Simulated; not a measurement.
## What a trial cell of Si relaxes into

Level of theory: DFT PBE, scalar-relativistic, plane waves, PAW. Cutoff 420 eV, Gaussian smearing, Γ-centred meshes. Cell and atoms relax first on a coarse mesh and then on a finer one. In between, the cell is made exact in the group found at 0.06 Å. In metals the finer mesh still leaves noise of several meV/atom or more. The steps can't lower the symmetry of their start. No spin polarisation.

The cell of Si is invented: 4-connected net of one element (C2, No. 5). The dimensions are guesses.

```xyz
4
Lattice="2.5699 -3.1224 0.0000 2.5699 3.1224 0.0000 -2.3414 0.0000 4.6673" Properties=species:S:1:pos:R:3 pbc="T T T"
Si    2.2551    0.0193    3.6260
Si    0.5074   -1.1490    2.8840
Si    2.2910   -1.1490    1.7832
Si    0.5433    0.0193    1.0413
```

Energies count from the standard state of Si at the same level.

Task: Which structure results?

Result: The symmetry goes from C2 (No. 5) to Immm (No. 71), and the primitive cell from 4 to 2 atoms. The volume per atom shrinks by 6.0 %, from 18.7 to 17.6 Å³. The shortest distance goes from 2.10 Å (Si–Si) to 2.37 Å (Si–Si). The energy falls by about 0.62 eV/atom (the start's value is from the coarse mesh). The end is written in a standard setting, so origin, axes and order of atoms can differ from the start's. Conventional cell: a = 3.280 Å, b = 3.470 Å, c = 6.187 Å. Si has 5 Si at 2.37–2.50 Å.

```xyz
2
Lattice="-1.6402 1.7349 3.0936 1.6402 -1.7349 3.0936 1.6402 1.7349 -3.0936" Properties=species:S:1:pos:R:3 pbc="T T T"
Si    0.0000    1.7349    1.9096
Si    1.6402    0.0000    1.1840
```

Task: Give its energy and gap.

Result:

| Quantity | Value |
| --- | --- |
| Energy over the standard state | +0.28 eV/atom |
| Gap on the 24×24×24 mesh of the 2-atom cell | 0 eV (a metal) |

So it is a metastable form at best.

The last run used Gaussian smearing of 0.10 eV. A structure relaxed within its symmetry needn't be a true minimum. Another cell of Si relaxed alike, in P6_122, lies 134 meV/atom lower, so this cell isn't the stable form at this level.

Wall times, where recorded: PBE single point (4 atoms), 9.7 s; PBE cell relaxation (3 runs, 2 to 6 atoms), 79 s to 9.1 min each. They ran on one thread of AMD EPYC (Zen 3) or Intel Xeon at 2.5 GHz (Skylake/Cascade Lake). Launch command: `dft run input.yaml --threads 1 --pin off --max-ram 2560MiB --backend cpu --events-out ev --progress --plain --runs-dir out`. Each time covers all that its run computed. The hosts were shared, and the program was a development build.
